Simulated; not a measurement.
## Polymorphs of Tm2Ta

Level of theory: DFT PBE, scalar-relativistic, plane waves, PAW, and for the lanthanide a 4f-in-core norm-conserving potential. All cells share a 690 eV cutoff and Γ-centred k meshes spaced at most about 0.3 Å⁻¹ (about 0.25 or finer for metals, 2π included). No spin polarisation.

The zero of energy is the elements' standard structures at the same level; no fitted shifts are applied.

All energies are static (0 K, no zero-point motion). Only the structures computed here compete, so a lower one can exist. Spin–orbit coupling, which can matter for Ta, is left out.

Invented guesses were relaxed alike, and ends that match in structure were merged. ΔE counts from the first row. Coordination counts all near atoms (those within 1.25 times the shortest distance at each site; a plus sign parts nearer from farther groups; a slash parts the counts of unlike sites). The ends were matched against large subsets of the Crystallography Open Database and the Materials Project, so a missing match doesn't prove that a structure is unreported.

```csv
#,reached from,type and space group,atoms,Å³/atom,coordination,ΔE (meV/atom),gap on mesh (eV),in databases
1,ZnCl2 type (R-3m),R-3m (No. 166),3,24.8,"Tm 9+3, Ta 12",0,0.00,no match
2,HoIr2 type (Fd-3m),"cubic Laves (C15), Fd-3m (No. 227)",6,24.2,"Tm 6+6, Ta 16",612,0.00,no match
3,random cell,F-43m (No. 216),3,28.4,"Tm 8/4+6, Ta 4+6",986,0.00,no match
```

The lowest: Space group R-3m (No. 166), trigonal, a = 3.267 Å, c = 24.158 Å. Around Tm lie 3 Ta at 3.12 Å, 6 Tm at 3.27 Å and 3 Tm at 3.62 Å; Ta is surrounded by 6 Tm at 3.12 Å and 6 Ta at 3.27 Å. Its energy over the elements is +0.31 eV/atom. A positive value: parting into the elements would lower its energy. An observed structure of this formula, if there is one, may be missing.

```cif
data_structure
_symmetry_space_group_name_H-M 'P 1'
_symmetry_Int_Tables_number 1
_cell_length_a 8.2705
_cell_length_b 8.2705
_cell_length_c 8.2705
_cell_angle_alpha 22.783
_cell_angle_beta 22.783
_cell_angle_gamma 22.783
_cell_volume 74.43
loop_
_atom_site_label
_atom_site_type_symbol
_atom_site_fract_x
_atom_site_fract_y
_atom_site_fract_z
_atom_site_occupancy
Tm1 Tm 0.23069 0.23069 0.23069 1
Tm2 Tm 0.76931 0.76931 0.76931 1
Ta1 Ta 0.00000 0.00000 0.00000 1
```

The second: Space group Fd-3m (No. 227), cubic, a = 8.345 Å. Tm is surrounded by 6 Tm at 2.95 Å and 6 Ta at 3.46 Å; Ta is surrounded by 12 Tm at 3.46 Å and 4 Ta at 3.61 Å. Counting all near atoms, the first has Tm 9+3, Ta 12 and the second has Tm 6+6, Ta 16. Cells relaxed within their symmetry can be saddle points.

```
Tm Ta
1.0
     0.00000    4.17244    4.17244
     4.17244    0.00000    4.17244
     4.17244    4.17244    0.00000
Tm Ta
4 2
Direct
  0.12500 0.12500 0.12500
  0.62500 0.12500 0.12500
  0.12500 0.12500 0.62500
  0.12500 0.62500 0.12500
  0.50000 0.50000 0.50000
  0.75000 0.75000 0.75000
```

Some types were kept out of the candidates beforehand, so the set may lack a known form.

The lanthanide is trivalent by construction, without f bands, f moments or other valences. The reference runs of the other elements, and any phases without the lanthanide, used 420 eV, which shifts energies against them by under 10 meV/atom. The lanthanide's reference is the lowest of its hcp, dhcp and fcc cells.
